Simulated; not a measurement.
**GeH3: a single point and what it writes**

Aim: for GeH3, a borrowed structure type, volume estimated, find its forces and stress, its levels, and how its atoms share the electrons. The atoms and the cell stay fixed.

Computed, not measured: unnamed code, DFT, r2SCAN, no spin polarisation, plane waves, PAW.

**1. The system as given**

The structure is cubic, space group Pm-3n (No. 223). The conventional cell has a = 4.102 Å, b = 4.102 Å, c = 4.102 Å, α = 90.00°, β = 90.00°, γ = 90.00°. H (site symmetry -4m2) has 2 H at 2.05 Å and 4 Ge at 2.29 Å as nearest neighbours. Ge (site symmetry m-3) is surrounded by 12 H at 2.29 Å.

Coordinates:

```cif
data_structure
_symmetry_space_group_name_H-M 'P 1'
_symmetry_Int_Tables_number 1
_cell_length_a 4.1024
_cell_length_b 4.1024
_cell_length_c 4.1024
_cell_angle_alpha 90.000
_cell_angle_beta 90.000
_cell_angle_gamma 90.000
_cell_volume 69.04
loop_
_atom_site_label
_atom_site_type_symbol
_atom_site_fract_x
_atom_site_fract_y
_atom_site_fract_z
_atom_site_occupancy
H1 H 0.25000 0.00000 0.50000 1
H2 H 0.50000 0.75000 0.00000 1
H3 H 0.75000 0.00000 0.50000 1
H4 H 0.50000 0.25000 0.00000 1
H5 H 0.00000 0.50000 0.75000 1
H6 H 0.00000 0.50000 0.25000 1
Ge1 Ge 0.00000 0.00000 0.00000 1
Ge2 Ge 0.50000 0.50000 0.50000 1
```

Its first density is an earlier solution for the same cell, read from a checkpoint.

**2. Self-consistent run**

Input file input.yaml:

```yaml
crystal:
  lattice:
    - [4.102382, 0.0, 0.0]
    - [0.0, 4.102382, 0.0]
    - [0.0, 0.0, 4.102382]
  atoms:
    - { symbol: H, position: [0.25, 0.0, 0.5] }
    - { symbol: H, position: [0.5, 0.75, 0.0] }
    - { symbol: H, position: [0.75, 0.0, 0.5] }
    - { symbol: H, position: [0.5, 0.25, 0.0] }
    - { symbol: H, position: [0.0, 0.5, 0.75] }
    - { symbol: H, position: [0.0, 0.5, 0.25] }
    - { symbol: Ge, position: [0.0, 0.0, 0.0] }
    - { symbol: Ge, position: [0.5, 0.5, 0.5] }
  symmetry: { tolerance: 0.0003 }
kpoints:
  mp_grid: { grid: [6, 6, 6], shift: [0, 0, 0] }
  band_path:
    path:
      - [0.0, 0.0, 0.0]
      - [0.0, 0.5, 0.0]
      - [0.5, 0.5, 0.0]
      - [0.0, 0.0, 0.0]
      - [0.5, 0.5, 0.5]
      - [0.0, 0.5, 0.0]
      - [0.5, 0.5, 0.5]
      - [0.5, 0.5, 0.0]
    npoints: 8
magnetization:
  spin_polarized: false
scf:
  occupations: { method: tetrahedron }
  lower_state_search: "off"
  max_iter: 200
hamiltonian:
  pseudopotentials: { kind: paw }
  xc: r2scan
basis:
  ecutwfc: 500
  fft_grid_basis: typed
output:
  forces: true
  stress: true
  eigenvalues: true
  bader: true
  populations: true
  elf: true
  write_potential: true
  volumetric_format: npy
  dos:
    e_range: [-12, 8]
    de: 0.05
    projected: { site_lists: { Ge: [Ge], H: [H] } }
checkpoint:
  read: saved_state
```

Before running it: what results should come out? Wanted: largest force; pressure; character; Bader charges.

The runs gave:

| quantity | value |
| --- | --- |
| largest force | 0.000 eV/Å |
| pressure | -14.0 GPa |
| formation energy (elements from separate runs) | 0.98 eV/atom |
| character | metal |
| density of states, mean within 0.25 eV of the Fermi level | 2 per eV per cell |
| Bader charges | H -0.24, Ge +0.72 e |

In words: Bands cross the Fermi level: a metal; within 0.25 eV of the Fermi level the density of states averages 2 per eV per cell, mostly H s (64 %), Ge p (18 %) and Ge s (16 %). By Bader's partition Ge gives up most (+0.72 e) and H takes most (-0.24 e). The pressure of -14.0 GPa says the cell is too large. Set against separate runs on the elements (H2 molecule, Ge diamond), it forms at 0.98 eV per atom, so at this geometry it is not bound against them.

Limits of this run: empty levels are not fully converged; forces and stress under tetrahedra may miss the slope of the energy.

Cost: the run behind this (8 atoms in its input) needed 30 s (wall time) on one thread (processor not recorded). The program was a development build.
